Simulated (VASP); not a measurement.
# CaO: convergence, excitons by G0W0 and the Bethe-Salpeter equation

CaO, sheet, 4 atoms in the cell. PBE, G0W0 and BSE; PAW potentials Ca_sv_GW, O_GW (PBE set). VASP 6.6.1.

Wanted: first bright excitation within 0.08 eV; binding of the first excitation within 0.15 eV.

GW step before the BSE: G0W0.

POSCAR of the starting run:
```
CaO
1.0
    3.3352680000      0.0000000000      0.0000000000
    3.3352680000      3.3352680000      0.0000000000
    0.0000000000      0.0000000000     14.3975015083
Ca O
2 2
Direct
    0.0000000000      0.0000000000      0.5832610265
    0.0000000000      0.5000000000      0.4167389735
    0.0000000000      0.0000000000      0.4193608745
    0.0000000000      0.5000000000      0.5806391255
```

The series start from Conduction bands in the pairs: 4; Valence bands in the pairs: 4; k mesh: 6 × 6 × 1; Vacuum (Å): 12. Each series keeps the choices made before it, and each single choice may use up half of a tolerance. Times cover all steps of a run.

## Conduction bands in the pairs

| Conduction bands in the pairs | First bright excitation (eV) | Binding of the first excitation (eV) | Time (s) |
|---|---|---|---|
| 1 | 2.614 | 1.39 | 350 |
| 2 | 2.599 | 1.40 | 350 |
| 4 | 2.579 | 1.42 | 352 |
| 6 (reference) | 2.577 | 1.42 | 354 |

Chosen: 1, the loosest value from which every tighter one stays within half of the tolerance.

## Valence bands in the pairs

| Valence bands in the pairs | First bright excitation (eV) | Binding of the first excitation (eV) | Time (s) |
|---|---|---|---|
| 1 | 2.664 | 1.34 | 348 |
| 2 | 2.662 | 1.34 | 349 |
| 3 | 2.662 | 1.34 | 350 |
| 4 (reference) | 2.614 | 1.39 | 350 |

Chosen: 4; the next looser run is off by more than half of the tolerance, so convergence isn't shown beyond this value.

## k mesh

| k mesh | First bright excitation (eV) | Binding of the first excitation (eV) | Time (s) |
|---|---|---|---|
| 4 × 4 × 1 | 2.359 | 1.66 | 171 |
| 6 × 6 × 1 | 2.614 | 1.39 | 350 |
| 8 × 8 × 1 | 2.736 | 1.24 | 654 |
| 10 × 10 × 1 | 2.777 | 1.19 | 1270 |
| 14 × 14 × 1 (reference) | 2.797 | 1.16 | 3749 |

Chosen: 10 × 10 × 1.

## Vacuum (Å)

| Vacuum (Å) | First bright excitation (eV) | Binding of the first excitation (eV) | Time (s) |
|---|---|---|---|
| 8 | 2.564 | 1.04 | 836 |
| 12 | 2.777 | 1.19 | 1270 |
| 16 | 2.811 | 1.29 | 2043 |
| 20 (reference) | 2.801 | 1.35 | 3169 |

Chosen: 16.

A joint check of all choices isn't shown.

## The input

INCAR.step1:
```
SYSTEM = CaO
EDIFF = 1E-8 ; ENCUT = 420
ISMEAR = 0 ; KPAR = 4
LASPH = .TRUE. ; LCHARG = .FALSE.
LWAVE = .TRUE. ; PREC = Accurate
SIGMA = 0.02
```

INCAR.step2, as INCAR.step1 but for:
```
- EDIFF = 1E-8
+ ALGO = Exact
+ EDIFF = 1E-7
+ ISTART = 1
+ LOPTICS = .TRUE.
+ NBANDS = 176
+ NEDOS = 2000
+ NELM = 1
```

INCAR.step3:
```
SYSTEM = CaO
ALGO = EVGW0 ; ENCUT = 420
ENCUTGW = 80 ; ISMEAR = 0
ISTART = 1 ; KPAR = 4
LASPH = .TRUE. ; LCHARG = .FALSE.
LWAVE = .TRUE. ; NBANDS = 176
NBANDSGW = 40 ; NELMGW = 1
NOMEGA = 96 ; OMEGAMAX = 30
PREC = Accurate ; PRECFOCK = Fast
SIGMA = 0.02
```

INCAR.step4:
```
SYSTEM = CaO
ALGO = BSE ; ANTIRES = 0
CSHIFT = 0.15 ; ENCUT = 420
ENCUTGW = 80 ; IBSE = 2
ISMEAR = 0 ; ISTART = 1
KPAR = 4 ; LASPH = .TRUE.
LCHARG = .FALSE. ; LWAVE = .FALSE.
NBANDS = 176 ; NBANDSO = 4
NBANDSV = 1 ; NBSEEIG = 4
NOMEGA = 1000 ; OMEGAMAX = 25
PREC = Accurate ; PRECFOCK = Fast
SIGMA = 0.02
```

KPOINTS:
```
Automatic mesh
0
Gamma
  10 10 1
  0 0 0
```

POSCAR:
```
CaO
1.0
    3.3352680000      0.0000000000      0.0000000000
    3.3352680000      3.3352680000      0.0000000000
    0.0000000000      0.0000000000     18.3975015083
Ca O
2 2
Direct
    0.0000000000      0.0000000000      0.5651583452
    0.0000000000      0.5000000000      0.4348416548
    0.0000000000      0.0000000000      0.4368934999
    0.0000000000      0.5000000000      0.5631065001
```

Commands (each step's output is kept before the next begins):
```
cat potpaw_PBE.64/Ca_sv_GW/POTCAR potpaw_PBE.64/O_GW/POTCAR > POTCAR
cp INCAR.step1 INCAR
mpirun -np 4 vasp_std > vasp.out
cp INCAR.step2 INCAR
mpirun -np 4 vasp_std > vasp.out
cp INCAR.step3 INCAR
mpirun -np 4 vasp_std > vasp.out
cp INCAR.step4 INCAR
mpirun -np 4 vasp_std > vasp.out
```

Limits: The Coulomb interaction isn't cut off between the sheet's copies, so the quasiparticle gap and the binding go on moving with the vacuum; bands, mesh and cutoff of the G0W0 step are small, so absolute energies aren't converged; the pairs hold 4 valence and 1 conduction bands, and what lies beyond is missing from ε.

The chosen input took VASP 6.6.1 2043 s on 4 cores (Intel Xeon 6975P-C (Granite Rapids)), a shared host.
